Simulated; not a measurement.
## MoS2: S-33 nuclear quadrupole resonance

Cell: a Materials Project structure (computed, not necessarily an observed phase), ions relaxed with PBE at fixed cell.

Space group P6_3/mmc (No. 194); a = 3.1854, c = 13.1784 Å, γ = 120.00°.

```csv
site,Wyckoff,site symmetry,x,y,z
Mo,2b,-6m2,0.0000,0.0000,0.2500
S,4f,3m.,0.3333,0.6667,0.3684
```

One atom of each set is listed.

Method: Kohn–Sham DFT, r2SCAN, plane waves and PAW, scalar-relativistic, collinear spin, 500 eV cutoff, Γ-centred 11×11×3 k-points, Fermi–Dirac smearing 0.02 eV. Start moments as typed (μB): 2 on each Mo, none on the rest.

S-33: I = 3/2, Q = -69.40 mb (year-2017 value). Static lattice, zero field.

Problem. At which frequencies do the S-33 NQR lines lie?

Solution. For I = 3/2 there is one line, ν = (|C_Q|/2)(1 + η²/3)^½.

```
site  atoms  V_zz (10²¹ V/m²)  C_Q (MHz)     η  line frequencies (MHz)
   S      4             -5.63       9.45  0.00                    4.72
```

An axis of threefold or higher order runs through S, so V_zz lies along it and η is zero.

The program didn't check the stability of this electronic state in full, so a lower one may lie near. Without spin–orbit coupling (the program notes it for Mo) the gradients can shift by some per cent, and by up to a factor of two, as the program warns. The start moments die out, and the run ends without spin.

The run took 12 s of wall time (41 s of CPU time) and 0.88 GiB at its peak, on 4 threads of Intel Xeon 6975P-C (Granite Rapids) (x86_64; 16 cores open to the job, memory cap 8.0 GiB, no GPU), a shared host with a load of 0.4 a core.
